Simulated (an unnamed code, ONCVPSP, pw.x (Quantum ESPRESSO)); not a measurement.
# cerium (bcc): variants of one ONCV potential in the solid

```
Element                 : Ce
Generator               : ONCVPSP 4.0.1.1 (patched build)
Type                    : optimised norm-conserving Vanderbilt (ONCV)
Functional              : LDA (Perdew-Wang 92)
Relativity              : scalar-relativistic
Frozen core             : [Kr] 4d10
Valence charge          : 12
Reference configuration : 4f1 5s2 5p6 5d1 6s2
Partial waves           : 5s+6s: rc 2.75 bohr, ncon 4, nbas 7, qcut 5.3 1/bohr, 2 projectors; 5p: rc 2.70 bohr, ncon 3, nbas 6, qcut 4.4 1/bohr, 2 projectors, debl 3.8 Ha; 5d: rc 2.75 bohr, ncon 4, nbas 7, qcut 3.2 1/bohr, 2 projectors, debl 0.7 Ha; 4f: rc 1.65 bohr, ncon 3, nbas 8, qcut 11.6 1/bohr, 2 projectors, debl 2.2 Ha
Local potential         : polynomial inside 1.60 bohr (lpopt 5, dvloc0 2 Ha)
Core correction         : Teter function, fcfact 3.25, rcfact 1.2
```

Crystal test: bcc Ce in pw.x 7.5, no spin, 13³ k-points, Fermi–Dirac smearing 0.01 Ry, cutoffs set for each file from its atomic test. The reference is all-electron LAPW (unnamed code) with the same functional, mesh and smearing; V0 and B0 come from Birch–Murnaghan fits to the pressures at five volumes. Errors are pseudo minus all-electron; Δ is the rms difference of the E(V) curves that follow from these fits, minima aligned, over ±6 % about the mean V0. Mesh and smearing are coarse, so the numbers serve the comparison and aren't converged zero-temperature values; the lattice is a test structure that the element need not adopt. Spin polarisation and strong correlation are left out, which matters for this element.

All-electron: a0 = 3.625 Å (V0 = 23.82 Å³/atom), B0 = 42.3 GPa.

1 further variants are left out: they gave no file fit for a test, a broken result, the same result as the base, or pressures whose basis-set error rivals the error shown.

A dash in a converged row means that the minimum lies outside the volumes sampled.

| change | cutoffs (Ry) | pw.x | a0 (Å) | a0 error (%) | B0 error (%) | Δ (meV/atom) | mean pressure error (GPa) |
| --- | --- | --- | --- | --- | --- | --- | --- |
| base | 130/520 | converged | 3.621 | -0.11 | -2.7 | 0.8 | -0.13 |
| all radii but the core radius scaled by about 0.80 (s 2.20, p 2.16, d 2.20, f 1.32 bohr); local potential polynomial inside 1.28 bohr (lpopt 5, dvloc0 2 Ha) | 155/620 | failed: no self-consistency to 1e-9 Ry within 70 iterations | – | – | – | – | – |
| core correction Teter function, fcfact 3.25, rcfact 2.06 | 130/520 | converged | – | – | – | – | +4.85 |
| d: qcut 3.4 | 130/520 | converged | 3.622 | -0.08 | -2.5 | 0.6 | -0.10 |

(1) Give the row for: f: rc 2.22.

## Answers

(1) pw.x: converged; mean pressure error (GPa): -0.12; a0 (Å): 3.622; a0 error (%): -0.09; B0 error (%): -0.9; Δ (meV/atom): 0.6.

Cost: 5 of the runs behind this (ONCVPSP) took 4.4 to 5.1 s of wall time each (median 4.9 s), on one thread of AMD EPYC 9R45. Launch command: `oncvpsp.x < Ce.dat > Ce.out`. The hosts were shared with other jobs, which can slow a run.
